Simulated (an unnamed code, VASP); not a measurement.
## Cross-check of HfSi between VASP and the unnamed code

Wanted: the spread between two codes on one cell, functional and k mesh. The cell is generated by rule, not measured, and may not be a known phase. The cell is taken from a series of runs on this material, whose earlier steps may have relaxed, scaled, displaced or heated it; both programs get it as it stands.

Program: the unnamed code. Level of theory: plane waves, with VASP 6.6.1 beside it; PBE. Results are calculated unless marked as measured.

The structure was built from a prototype and need not be the compound's stable phase.

## (1) Starting point

The structure is hexagonal, space group P6_3/mmc (No. 194). Conventional cell: a = 3.649 Å, b = 3.649 Å, c = 5.838 Å, α = 90.00°, β = 90.00°, γ = 120.00°. Nearest to Hf lie 6 Si at 2.56 Å. Nearest to Si lie 6 Hf at 2.56 Å. Farther neighbours are not listed.

As a file:

```cif
data_structure
_symmetry_space_group_name_H-M 'P 1'
_symmetry_Int_Tables_number 1
_cell_length_a 3.6490
_cell_length_b 3.6490
_cell_length_c 5.8383
_cell_angle_alpha 90.000
_cell_angle_beta 90.000
_cell_angle_gamma 120.000
_cell_volume 67.32
loop_
_atom_site_label
_atom_site_type_symbol
_atom_site_fract_x
_atom_site_fract_y
_atom_site_fract_z
_atom_site_occupancy
Hf1 Hf 0.00000 0.00000 0.00000 1
Hf2 Hf 0.00000 0.00000 0.50000 1
Si3 Si 0.33333 0.66667 0.25000 1
Si4 Si 0.66667 0.33333 0.75000 1
```

## (2) VASP: single point, PBE

A single point takes one fixed geometry, so differences don't come from the geometry; what else differs is listed under the comparison.

Lines of VASP's logs that name or quote its potential files are left out.

File INCAR:

```
SYSTEM = HfSi
PREC = Accurate
ENCUT = 500
EDIFF = 1E-06
NELM = 120
ISMEAR = 0
SIGMA = 0.1
LREAL = .FALSE.
ALGO = Normal
GGA = PE
NBANDS = 20
LASPH = .TRUE.
LORBIT = 11
LWAVE = .FALSE.
LCHARG = .FALSE.
ISIF = 2
GGA_COMPAT = .FALSE.
```

File POSCAR:

```
HfSi
1.0
    3.6489500000      0.0000000000      0.0000000000
   -1.8244800000      3.1600900000      0.0000000000
    0.0000000000      0.0000000000      5.8383300000
Hf Si
2 2
Direct
    0.0000000000      0.0000000000      0.0000000000
    0.0000000000      0.0000000000      0.5000000000
    0.3333333333      0.6666666667      0.2500000000
    0.6666666667      0.3333333333      0.7500000000
```

File KPOINTS:

```
Automatic mesh
0
Gamma
6 6 4
0 0 0
```

Potentials, in the order of the species: Hf_pv and Si (PBE family, release 64).

Command:

```
mpirun -np 1 vasp_std
```

Numbers of over 12 decimals in the logs are rounded to 6 here.

What it wrote:

```text
[banner, memory and clock lines left out]
running    1 mpi-ranks, on    1 nodes
 distrk:  each k-point on    1 cores,    1 groups
 distr:  one band on    1 cores,    1 groups

 POSCAR found type information on POSCAR HfSi
 POSCAR found :  2 types and       4 ions
 LDA part: xc-table for (Slater+PW92), standard interpolation
 POSCAR, INCAR and KPOINTS ok, starting setup
 FFT: planning ... GRIDC
 FFT: planning ... GRID_SOFT
 FFT: planning ... GRID
 WAVECAR not read
 entering main loop
       N       E                     dE             d eps       ncg     rms          rms(c)
DAV:   1     0.869599320932E+02    0.86960E+02   -0.14372E+04   840   0.126E+03
DAV:   2    -0.277232113043E+02   -0.11468E+03   -0.11112E+03  1048   0.280E+02
DAV:   3    -0.322355155609E+02   -0.45123E+01   -0.43089E+01  1092   0.376E+01
DAV:   4    -0.323172111997E+02   -0.81696E-01   -0.81383E-01  1040   0.529E+00
DAV:   5    -0.323182327272E+02   -0.10215E-02   -0.10214E-02  1056   0.551E-01    0.882E+01
DAV:   6    -0.309882203636E+02    0.13300E+01   -0.29915E+00   944   0.817E+00    0.553E+01
DAV:   7    -0.308929640388E+02    0.95256E-01   -0.18145E+00   980   0.693E+00    0.330E+00
DAV:   8    -0.308177716648E+02    0.75192E-01   -0.42353E-01   916   0.308E+00    0.984E-01
DAV:   9    -0.308181204990E+02   -0.34883E-03   -0.10949E-02   988   0.686E-01    0.846E-01
DAV:  10    -0.308180407254E+02    0.79774E-04   -0.40988E-04   984   0.103E-01    0.230E-01
DAV:  11    -0.308180494464E+02   -0.87210E-05   -0.37971E-05  1020   0.310E-02    0.274E-02
DAV:  12    -0.308180477935E+02    0.16529E-05   -0.32577E-06   848   0.106E-02    0.607E-03
DAV:  13    -0.308180477534E+02    0.40161E-07   -0.10714E-06   552   0.621E-03
   1 F= -.30818048E+02 E0= -.30812498E+02  d E =-.110992E-01
```

From OUTCAR (step 2):

```text
ion  position               nearest neighbor table
   1  0.000  0.000  0.000-   4 2.56   3 2.56   4 2.56   3 2.56   4 2.56   3 2.56   2 2.92   2 2.92

  LATTYP: Found a hexagonal cell.
 ALAT       =     3.6489500000
 C/A-ratio  =     1.6000027405

 Subroutine GETGRP returns: Found 24 space group operations
 (whereof 12 operations were pure point group operations)

The static configuration has the point symmetry D_3d.
 The point group associated with its full space group is D_6h.

 Found     21 irreducible k-points:

   k-points           NKPTS =     21   k-points in BZ     NKDIM =     21   number of bands    NBANDS=     20

   dimension x,y,z NGX =    28 NGY =   28 NGZ =   48
   dimension x,y,z NGXF=    56 NGYF=   56 NGZF=   96

   ENCUT  =  500.0 eV  36.75 Ry    6.06 a.u.   6.65  6.65 10.64*2*pi/ulx,y,z

   NELECT =      28.0000    total number of electrons

 k-points in reciprocal lattice and weights: Automatic mesh
   0.00000000  0.00000000  0.00000000       0.007
   0.16666667 -0.00000000  0.00000000       0.042
   0.33333333  0.00000000  0.00000000       0.042
   0.50000000  0.00000000  0.00000000       0.021
   0.16666667  0.16666667  0.00000000       0.042
   0.33333333  0.16666667  0.00000000       0.083
   0.33333333  0.33333333  0.00000000       0.014
   0.00000000  0.00000000  0.25000000       0.014
   0.16666667 -0.00000000  0.25000000       0.083
[...]
0.33333333  0.16666667  0.50000000       0.083
   0.33333333  0.33333333  0.50000000       0.014

 average (electrostatic) potential at core
       1 -34.5236       2 -34.5236       3 -81.1383       4 -81.1383

 E-fermi :   6.7100

 k-point     1 :       0.0000    0.0000    0.0000
  band No.  band energies     occupation
    ...
      8       0.5392      2.00000
      9       1.3280      2.00000
     10       4.6123      2.00000
     11       4.6123      2.00000
     12       5.3436      2.00000
     13       7.1804      0.00000
     14       7.1804      0.00000
     15       7.7232      0.00000
     16       7.7233      0.00000
     17       9.9562      0.00000
    ...

 k-point     2 :       0.1667   -0.0000    0.0000
  band No.  band energies     occupation
    ...
     10       4.5037      2.00000
     11       4.7505      2.00000
     12       5.2560      2.00000
     13       6.2625      2.00000
     14       6.5620      1.96376
     15       6.7909      0.25285
     16       8.2411      0.00000
     17       9.9483      0.00000
     18      10.5895      0.00000
     19      10.7433      0.00000
    ...

 k-point     3 :       0.3333    0.0000    0.0000
  band No.  band energies     occupation
    ...
     10       3.2823      2.00000
     11       4.6780      2.00000
     12       4.8987      2.00000
     13       5.5772      2.00000
     14       5.8035      2.00000
     15       7.0429      0.00000
     16       9.5980      0.00000
     17       9.8869      0.00000
     18      10.2526      0.00000
     19      10.9729      0.00000
    ...

  Total       10.6606117     10.6606562     22.2048313     -0.0000169     -0.0000000     -0.0000000
  in kB      253.7094853    253.7105455    528.4477558     -0.0004014     -0.0000000     -0.0000000
  external PRESSURE =     345.2892622 kB  Pullay stress =       0.0000000 kB

  energy-cutoff  :      500.00
  volume of cell :       67.32
      direct lattice vectors                 reciprocal lattice vectors
     3.648950000  0.000000000  0.000000000     0.274051439  0.158223775  0.000000000
    -1.824480000  3.160090000  0.000000000     0.000000000  0.316446683  0.000000000
     0.000000000  0.000000000  5.838330000     0.000000000  0.000000000  0.171281856

 POSITION                                       TOTAL-FORCE (eV/Angst)
 -----------------------------------------------------------------------------------
      0.00000      0.00000      0.00000         0.000000      0.000000      0.000000
      0.00000      0.00000      2.91917         0.000000      0.000000      0.000000
     -0.00000      2.10673      1.45958        -0.000000      0.000000     -0.000000
      1.82447      1.05336      4.37875         0.000000     -0.000000      0.000000
 -----------------------------------------------------------------------------------
    total drift:                               -0.000000      0.000000     -0.000000

  FREE ENERGIE OF THE ION-ELECTRON SYSTEM (eV)
  ---------------------------------------------------
  free  energy   TOTEN  =       -30.8180477534 eV

  energy  without entropy=      -30.8069485781  energy(sigma->0) =      -30.81249817

 total charge
# of ion       s       p       d       tot
------------------------------------------
    1        0.378   6.611   1.830   8.819
    2        0.378   6.611   1.830   8.819
    3        0.812   1.058   0.000   1.870
    4        0.812   1.058   0.000   1.870
--------------------------------------------------
tot          2.380  15.339   3.659  21.378

[... 3 further parts left out ...]
```

The run ends at a pressure of 34.53 GPa.

## (3) the unnamed code: single point, PBE

The unnamed code runs on its default PAW (the set named soft_2) files.

The same cell, functional, mesh and smearing now go to the unnamed code, which takes its cutoff from its data sets.

File input.yaml:

```yaml
crystal:
  lattice:
    - [3.64895, 0.0, 0.0]
    - [-1.82448, 3.16009, 0.0]
    - [0.0, 0.0, 5.83833]
  atoms:
    - { symbol: Hf, position: [0.0, 0.0, 0.0] }
    - { symbol: Hf, position: [0.0, 0.0, 0.5] }
    - { symbol: Si, position: [0.333333, 0.666667, 0.25] }
    - { symbol: Si, position: [0.666667, 0.333333, 0.75] }
kpoints:
  mp_grid: { grid: [6, 6, 4] }
hamiltonian:
  xc: pbe
scf:
  occupations: { method: gaussian, width: 0.1 }
output:
  forces: true
  stress: true
  eigenvalues: true
```

Command:

```
dft run input.yaml --threads 4 --pin off --max-ram 7168MiB --backend cpu --events-out ev --progress --plain --runs-dir out
```

What it wrote:

```text
Warning: the atoms were moved onto the symmetric positions of the space group found under crystal.symmetry.tolerance 1.0e-5 (fractional; no operation is sought that the atoms, as they stand in a round, miss by more than twice it, and no atom is moved by as much as it), and the run uses the moved positions. Before a round's move an operation carried an atom to 3.65e-6 Å from where it should land, the largest such dist [...]
Engine: dft, aarch64-unknown-linux-gnu
Pseudopotentials: kind: paw
Pseudopotential: Hf, paw, valence charge 26, recommended cutoff 420 eV (normal), Hf.paw
Pseudopotential: Si, paw, valence charge 4, recommended cutoff 420 eV (normal), Si.paw
Functional definition: PBE
  parameter kappa = 0.804
  parameter beta = 0.066725
  exchange = pbe_x(kappa = kappa, mu = beta*pi^2/3)
  correlation = pbe_c(beta = beta)
Crystal: 4 atoms, lattice volume = 67.322 Å³
Basis set: ecut = 420 eV, 1315 PW (Γ), exchange–correlation on 50×50×80 points (8 copies of the dense FFT grid, shifted against one another)
Bands: 36, of which v1, the nominal top of the filled ones, is band 30 counted from 1 (29 counted from 0)
Symmetry: 24 space group operations
Space group: P63/mmc (ITA 194), of the structure as read, at distance tolerance 4.1e-5 Å
k-points: 21 of 144
Non-local potential: Hf, projectors of the file, l = 0: 3, l = 1: 2, l = 2: 2, l = 3: 3
Non-local potential: Si, projectors of the file, l = 0: 2, l = 1: 2, l = 2: 2
PAW form: soft (Blöchl's): semilocal exchange-correlation on the pseudo side does not see the compensation charge
PAW one-centre angular grid: Hf, 590 points (default); XC on 64 Gauss nodes
PAW one-centre angular grid: Si, 110 points (default); XC on 64 Gauss nodes
Initial density: superposition of atomic densities (neutral atoms: chi_scale 0, normalization atom), corrected by the library's trained network
Initial wavefunctions: pseudopotential atomic-orbital guess
Functional: x = pbe(κ = 0.804, μ = 0.219515), c = pbe(β = 0.066725)
SCF iter   1: F=—  HF=-32714.481838 eV  |F-HF|=—  |Δ(HF+E_count)|=         —  Δρ=4.67e-3  dr2=1.96e-2  ethr=1.77e-3  ⟨swp⟩=5.5  Hψ=2717  notcnv=0
preconditioner: auto → Kerker (q_TF=auto, 2.676 Å⁻¹)  [metal: Δε(μ)=0.041 eV  Ē_g=15.822 eV  σ=0.100 eV  W_gap=0.22  n_scr=22 (ndim 8)  ℏωp=33.9 eV  f_vac=0.000  D(μ)=2.15/eV (n_scr^D=22)]
SCF iter   2: F=—  HF=-32714.477897 eV  |F-HF|=—  |Δ(HF+E_count)|=   3.94e-3  Δρ=2.76e-3  dr2=6.52e-3  ethr=3.27e-5  ⟨swp⟩=2.0  Hψ=995  notcnv=0
SCF iter   3: F=—  HF=-32714.476139 eV  |F-HF|=—  |Δ(HF+E_count)|=   1.76e-3  Δρ=6.21e-4  dr2=3.54e-4  ethr=1.09e-5  ⟨swp⟩=2.0  Hψ=1167  notcnv=0
SCF iter   4: F=—  HF=-32714.475843 eV  |F-HF|=—  |Δ(HF+E_count)|=   2.97e-4  Δρ=3.96e-4  dr2=1.56e-4  ethr=5.90e-7  ⟨swp⟩=2.0  Hψ=1356  notcnv=0
SCF iter   5: F=—  HF=-32714.475803 eV  |F-HF|=—  |Δ(HF+E_count)|=   3.92e-5  Δρ=1.19e-4  dr2=1.62e-5  ethr=2.60e-7  ⟨swp⟩=2.9  Hψ=1304  notcnv=0
SCF iter   6: F=—  HF=-32714.475834 eV  |F-HF|=—  |Δ(HF+E_count)|=   3.09e-5  Δρ=3.15e-5  dr2=8.55e-7  ethr=2.69e-8  ⟨swp⟩=2.1  Hψ=1347  notcnv=0
SCF iter   7: F=-32714.475834 eV  HF=-32714.475834 eV  |F-HF|=7.80e-9  |Δ(HF+E_count)|=   3.37e-7  Δρ=7.32e-6  dr2=4.05e-8  ethr=1.67e-10  ⟨swp⟩=7.1  Hψ=3876  notcnv=0
SCF 1 converged in 7 iterations: F = -32714.475834 eV  dr2 = 4.05e-8
  greatest PAW one-centre occupation: 0.998 electrons in one spin orbital (limit 2), on the Hf atom at site 1 (counted from 0), in its partial waves of l = 0
SCF converged after 7 iterations
Free energy (F): -32714.475834 eV
Harris-Foulkes:  -32714.475834 eV  (|F-HF|=7.80e-9)
Internal energy: -32714.464755 eV  (E = F + TS)
E sigma→0 (E₀):  -32714.470294 eV
Entropy (-TS):   -0.011079 eV (-2.770 meV/atom)
Fermi energy:    16.911868 eV
--- Per-component energies (eV) ---
  E_band       = 51.973864
  E_kinetic    = 950.622103
  E_local      = -11783.352019  (includes V_loc(G=0)·N_el)
  E_nonlocal   = -2430.357103
  E_hartree    = 5561.333782
  E_xc         = -719.779511
  E_vxc        = -638.073828  (∫ρ·V_xc dr)
  E_paw        = -14885.719906  (= ΣΔE_a)
  E_vpaw       = 2830.473865  (= ΣTr[D̂ρ^β])
  E_aug_tail   = 0.000011  (compensation charges beyond the density's cutoff)
  E_ewald      = -9407.212111
  E_smearing   = -0.011079  (= −TS)
  E_closure    = 0.000000  (closes the sum)
  Σ components = -32714.475834   (vs F -32714.475834, Δ=0.00e0)
--- Forces (eV/Å), atoms counted from 1 ---
  atom   1  Hf    -0.00000000     0.00000000    -0.00000000
  atom   2  Hf    -0.00000000    -0.00000000     0.00000000
  atom   3  Si     0.00000000    -0.00000000     0.00000000
  atom   4  Si    -0.00000000     0.00000000    -0.00000000
  max |Σ_I F_I| component: 7.40e-17 eV/Å
--- Stress (GPa, compression-positive) ---
       24.881356       0.000000       0.000000
        0.000000      24.881356      -0.000000
        0.000000      -0.000000      52.529640
  P = ⅓ Tr σ = 34.0975 GPa (340.975 kbar)
--- Band table (eV; the first three rows and the last of 21) ---
  k-point 0: bands = [... 26 lower, 14.7954, 15.5240, 17.3603, 17.3603, 17.9042, 17.9042, 20.2008, 20.2008, ... 2 higher]
  k-point 1: bands = [... 26 lower, 15.0827, 15.6803, 17.0570, 17.0570, 17.7035, 17.7035, 19.8729, 20.0837, ... 2 higher]
  k-point 2: bands = [... 26 lower, 15.8912, 15.8912, 15.8912, 15.8912, 18.7038, 18.7038, 18.7038, 18.7038, ... 2 higher]
  k-point 20: bands = [... 26 lower, 14.4687, 14.4687, 15.4686, 15.4686, 18.3596, 18.3596, 19.7432, 19.7432, ... 2 higher]
```

The job ended after 1.6 s (4 threads of Arm Neoverse V1, shared host).

The run ends at a pressure of 34.10 GPa.

## (4) Differences

Known differences besides the potentials themselves: the data sets hold 60 valence electrons in the unnamed code (on its default PAW (the set named soft_2) files) and 28 in VASP; the cutoff is 420 eV in the unnamed code and 500 eV in VASP. Total energies have different zeros and are not compared.

Compared:

| quantity | unnamed code | VASP | difference |
| --- | --- | --- | --- |
| pressure (GPa) | 34.10 | 34.53 | -0.43 |

## (5) Outcome

| Quantity | Value |
| --- | --- |
| difference in pressure (single point, PBE) | -0.43 GPa |

**Reading.** The difference in pressure is -0.43 GPa (single point, PBE), within the 1 GPa picked in this series as the mark of a large difference. The data sets hold unlike numbers of valence electrons (60 in the unnamed code and 28 in VASP), so part of the differences may come from the potentials. How closely two codes agree says nothing of how well the functional describes the real material.

[Lines on the potential files, build, host, timing and source positions are cut from VASP's logs without a mark.]

[Logs are printed without paths, hosts, clocks, repeated set-up lines and the standing remarks that a program may print on its own settings, such as how far it seeks lower states.]

[Hosts, paths, dates, database ids (printed as entryN), source tags and the programs' standing remarks are cut or masked in the printed files.]

[VASP runs that did not converge can be left out without a line of their own.]
